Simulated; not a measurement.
All numbers below come from DFT PBE, scalar-relativistic, plane waves, PAW. Several structures of Lu2SiO from a search were relaxed, and the powder pattern of one of them was computed from 10° to 70° in 2θ (λ = 1.5406 Å).

Cu Kα1 powder pattern (kinematic, no thermal factors).
2θ (°) (relative intensity): 18.68 (2), 29.37 (100), 31.29 (11), 33.31 (67), 35.46 (22), 46.35 (8), 47.83 (25), 48.00 (6), 49.44 (34), 57.12 (34), 58.27 (2), 59.68 (7), 59.96 (7), 60.93 (18), 66.99 (5), 68.80 (2), 69.96 (8)

Question: Which structure gives it?
A.

```cif
data_structure
_symmetry_space_group_name_H-M 'P4/mmm'
_symmetry_Int_Tables_number 123
_cell_length_a 4.5420
_cell_length_b 4.5420
_cell_length_c 3.7447
_cell_angle_alpha 90.000
_cell_angle_beta 90.000
_cell_angle_gamma 90.000
_cell_volume 77.25
loop_
_atom_site_label
_atom_site_type_symbol
_atom_site_symmetry_multiplicity
_atom_site_Wyckoff_symbol
_atom_site_fract_x
_atom_site_fract_y
_atom_site_fract_z
_atom_site_occupancy
Lu1 Lu 2 f 0.50000 0.00000 0.00000 1
Si1 Si 1 d 0.50000 0.50000 0.50000 1
O1 O 1 a 0.00000 0.00000 0.00000 1
```

B.

```cif
data_structure
_symmetry_space_group_name_H-M 'I4_1/amd:1'
_symmetry_Int_Tables_number 141
_cell_length_a 5.3745
_cell_length_b 5.3745
_cell_length_c 10.1182
_cell_angle_alpha 90.000
_cell_angle_beta 90.000
_cell_angle_gamma 90.000
_cell_volume 292.27
loop_
_atom_site_label
_atom_site_type_symbol
_atom_site_symmetry_multiplicity
_atom_site_Wyckoff_symbol
_atom_site_fract_x
_atom_site_fract_y
_atom_site_fract_z
_atom_site_occupancy
Lu1 Lu 8 e 0.50000 0.00000 0.47900 1
Si1 Si 4 a 0.00000 0.50000 0.25000 1
O1 O 4 b 0.50000 0.00000 0.25000 1
```

C.

```cif
data_structure
_symmetry_space_group_name_H-M 'Pmma'
_symmetry_Int_Tables_number 51
_cell_length_a 5.6145
_cell_length_b 3.7704
_cell_length_c 6.5767
_cell_angle_alpha 90.000
_cell_angle_beta 90.000
_cell_angle_gamma 90.000
_cell_volume 139.22
loop_
_atom_site_label
_atom_site_type_symbol
_atom_site_symmetry_multiplicity
_atom_site_Wyckoff_symbol
_atom_site_fract_x
_atom_site_fract_y
_atom_site_fract_z
_atom_site_occupancy
Lu1 Lu 2 f 0.25000 0.50000 0.36472 1
Lu2 Lu 2 e 0.75000 0.00000 0.21954 1
Si1 Si 2 b 0.00000 0.50000 0.00000 1
O1 O 2 c 0.00000 0.00000 0.50000 1
```

Answer: B. Its strongest line, at 2θ = 29.37°, has d = λ/(2 sin θ) = 3.039 Å and is the (1 1 2) reflection of the conventional I4_1/amd cell with a = 5.375 Å, c = 10.118 Å. The others have their strongest lines at 31.6° (Pmma); 36.8° (P4/mmm). In energy it lies 164 meV/atom above the lowest of those shown.

These are computed cells and needn't be stable.

Time and hardware: 3 of the runs behind this (PBE cell relaxation; inputs of 4 to 8 atoms) needed 80 s to 12 min of wall time each, on one thread of Intel Xeon Platinum 8375C (Ice Lake). Launch command: `dft run input.yaml --threads 1 --pin off --max-ram 2560MiB --backend cpu --events-out ev --progress --plain --runs-dir out`. The hosts were shared, so the times are rough. The program was a development build.
